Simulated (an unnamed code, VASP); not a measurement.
C in VASP and in the unnamed code

INCAR

```
SYSTEM = C
PREC = Accurate
ENCUT = 600
EDIFF = 1E-7
ISMEAR = 0
SIGMA = 0.1
LREAL = .FALSE.
LASPH = .TRUE.
NELM = 60
ALGO = Normal
ISIF = 3
LWAVE = .FALSE.
LCHARG = .FALSE.
GGA = PS
IBRION = 2
NSW = 90
EDIFFG = -0.04
```

File KPOINTS:

```
regular mesh
0
G
  8 8 8
  0 0 0
```

File POSCAR:

```
C
1.0
    0.0000000000      1.7898390965      1.7898390965
    1.7898390965      0.0000000000      1.7898390965
    1.7898390965      1.7898390965      0.0000000000
C
1
Direct
    0.0000000000      0.0000000000      0.0000000000
```

Input for the unnamed code:

```yaml
crystal:
  lattice:
    - [0.0, 1.7898390965, 1.7898390965]
    - [1.7898390965, 0.0, 1.7898390965]
    - [1.7898390965, 1.7898390965, 0.0]
  atoms:
    - { symbol: C, position: [0.0, 0.0, 0.0] }
basis:
  ecutwfc: 420
kpoints:
  mp_grid: { grid: [8, 8, 8] }
hamiltonian:
  xc: pbesol
scf:
  occupations: { method: gaussian, width: 0.1 }
  lower_state_search: "off"
output:
  forces: true
  stress: true
  eigenvalues: true
relax:
  adjacent_minimum: "off"
  f_tol: 0.04
  max_steps: 70
  cell: { stress_tol: 0.4 }
```

Alike in both runs: task relaxation of cell and atoms; functional PBEsol; k mesh 8 × 8 × 8; occupations gaussian, width 0.1 eV; no spin polarisation.

|  | VASP | unnamed code |
| --- | --- | --- |
| version | VASP 6.6.1 | unnamed code |
| potentials or method | VASP PAW PBE potentials, release 64 (C) | scalar-relativistic, plane waves, PAW |
| plane-wave cutoff (eV) | 600 | 420 |
| valence electrons in the cell | 4 | 4 |

```csv
,VASP,unnamed code,unnamed code less VASP
"gap on the k mesh at the Fermi level, each at its own relaxed structure (eV)",none,none,-
relaxed volume (Å³/atom),7.15,7.17,+0.014
relaxed cell length with the largest relative difference (Å),2.163,2.164,+0.0014
energy change over the relaxation (meV/atom),-666,-664,+2.6
```

A gap of «none» marks a metal or a gap that the smearing closes.

Caveats: the k mesh is coarse (spacing up to 0.38 Å⁻¹), so the values aren't converged; the volume moved by over 15 % (VASP); the PAW data sets were made with another functional, which shifts forces and pressure a little (VASP).
